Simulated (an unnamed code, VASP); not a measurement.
**TiSe: VASP beside the unnamed code**

File INCAR:

```
ALGO = Normal ; EDIFF = 1E-7
ENCUT = 520 ; GGA = PE
ISIF = 2 ; ISMEAR = -1
LASPH = True ; LCHARG = False
LREAL = False ; LWAVE = False
NBANDS = 16 ; NELM = 100
PREC = Accurate ; SIGMA = 0.05
```

The input KPOINTS:

```
k-points
0
Gamma
  8 8 8
```

The input POSCAR:

```
TiSe
1.0
    0.0000000000      3.1030036500      3.1030036500
    3.1030036500      0.0000000000      3.1030036500
    3.1030036500      3.1030036500      0.0000000000
Ti Se
1 1
Direct
    0.0000000000      0.0000000000      0.0000000000
    0.2500000000      0.2500000000      0.2500000000
```

File input.yaml:

```yaml
crystal:
  lattice:
    - [0.0, 3.10300365, 3.10300365]
    - [3.10300365, 0.0, 3.10300365]
    - [3.10300365, 3.10300365, 0.0]
  atoms:
    - { symbol: Ti, position: [0.0, 0.0, 0.0] }
    - { symbol: Se, position: [0.25, 0.25, 0.25] }
hamiltonian:
  xc: pbe
  pseudopotentials: { kind: paw }
kpoints:
  mp_grid: { grid: [8, 8, 8] }
scf:
  occupations: { method: fermi_dirac, width: 0.05 }
output:
  forces: true
  stress: true
  eigenvalues: true
```

The cell comes from a database or a generator and needn't be the stable form of this composition.

Alike in both runs: task single point; functional PBE; k mesh 8 × 8 × 8; occupations fermi-dirac, width 0.05 eV; no spin polarisation.

```csv
,VASP,unnamed code
version,VASP 6.6.1,unnamed code
potentials or method,"VASP PAW PBE potentials, release 64 (Ti_sv, Se)",unnamed-code PAW
plane-wave cutoff (eV),520,420
valence electrons in the cell,18,28
```

The unnamed code gave:

| Item | Value |
| --- | --- |
| gap on the k mesh at the Fermi level (eV) | none |
| pressure (GPa) | -9.9 |

Estimate VASP's values.

gap on the k mesh at the Fermi level (eV): none; pressure (GPa): -9.8.

A gap of «none» marks a metal or a gap that the smearing closes. The two sets of potentials don't hold the same shells in valence.

How long it took:

|  | VASP | unnamed code |
| --- | --- | --- |
| wall time | not given | 1.7 s |
| run on | 1 core | 1 thread |
| processor | AMD EPYC 7R43 (Zen 3) | Intel Xeon at 2.3 GHz |
| launch command | `mpirun -np 1 vasp_std > vasp.out` | `dft run input.yaml --threads 1 --pin off --max-ram 3584MiB --backend cpu --events-out ev --progress --plain --runs-dir out` |

Each time is that of a single run on a host shared with other jobs, which can slow it. A run may also have computed things that aren't shown. The unnamed code was a development build. These times show the scale of the cost.
